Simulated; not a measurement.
SiGe, ordered on the diamond lattice (R-3m) with 4 atoms a cell, relaxed with r2SCAN in a plane-wave code. Space group R-3m (No. 166), trigonal; conventional cell a = 3.924 Å, c = 19.201 Å, 21.34 Å³ an atom. Si is surrounded by 1 Si at 2.35 Å and 3 Ge at 2.40 Å; Ge is surrounded by 3 Si at 2.40 Å and 1 Ge at 2.46 Å.

The axes x, y and z are those of this cell:
```yaml
crystal:
  lattice:
    - [1.96200, 1.13276, 6.40034]
    - [-1.96200, 1.13276, 6.40034]
    - [0.00000, -2.26552, 6.40034]
  atoms:
    - { symbol: Si, position: [0.43883, 0.43883, 0.43883] }
    - { symbol: Ge, position: [0.93597, 0.93597, 0.93597] }
    - { symbol: Ge, position: [0.06403, 0.06403, 0.06403] }
    - { symbol: Si, position: [0.56117, 0.56117, 0.56117] }
```

Unstrained: The PBE gap is indirect, 0.414 eV (Γ to F), below the direct gap of 0.925 eV at Γ. The r2SCAN gap is indirect, 0.643 eV (Γ to F), below the direct gap of 1.239 eV at Γ. The HSE06 gap is indirect, 1.003 eV (Γ to F), below the direct gap of 1.579 eV at Γ. Meshes: PBE 8×8×8, r2SCAN 8×8×8, HSE06 6×6×6. Strains are changes of length per length. After each strain the atoms were relaxed again with r2SCAN within the symmetry that the strain leaves, so tilts or polar shifts that break it weren't tested; points keep the names that they have in the unstrained zone. The cell comes from a prototype generator: it can be a known phase or a hypothetical one. Spin polarisation is off.

(1) Apply uniaxial +4.55 % along x, other directions held. How far does the gap move, against the unstrained cell?

Results:

(1) PBE: the gap goes from 0.414 to 0.194 eV (-0.220 eV); with r2SCAN the top three valence levels at Γ, grouped 2+1 from the top over 30 meV, become 1+1+1 over 301 meV. r2SCAN: the gap goes from 0.643 to 0.435 eV (-0.208 eV). HSE06: the gap goes from 1.003 to 0.790 eV (-0.213 eV). The r2SCAN energy rises by 22.3 meV an atom.

The runs are scalar-relativistic, without spin-orbit coupling.

The splittings at Γ are without spin-orbit coupling, which regroups them where it is of like size or larger.

Wall times with 4 atoms in the input: PBE single point, 5.2 s on 4 threads; PBE band structure, 6 s on 2 threads; r2SCAN single point (2 runs), 12 to 13 s each on 2 to 4 threads; PBE relaxation, 26 s on 2 threads; r2SCAN relaxation, 33 s on 2 threads; HSE06 single point (2 runs), 3.1 to 5 min each on 2 to 4 threads. They ran on Arm Neoverse V1. Launch command of the longest: `dft run input.yaml --threads 2 --pin off --max-ram 2211MiB --backend cpu --events-out ev --progress --plain --runs-dir out`. The times give a sense of scale, and aren't a controlled comparison. The hosts were shared with other jobs. The program was a development build.
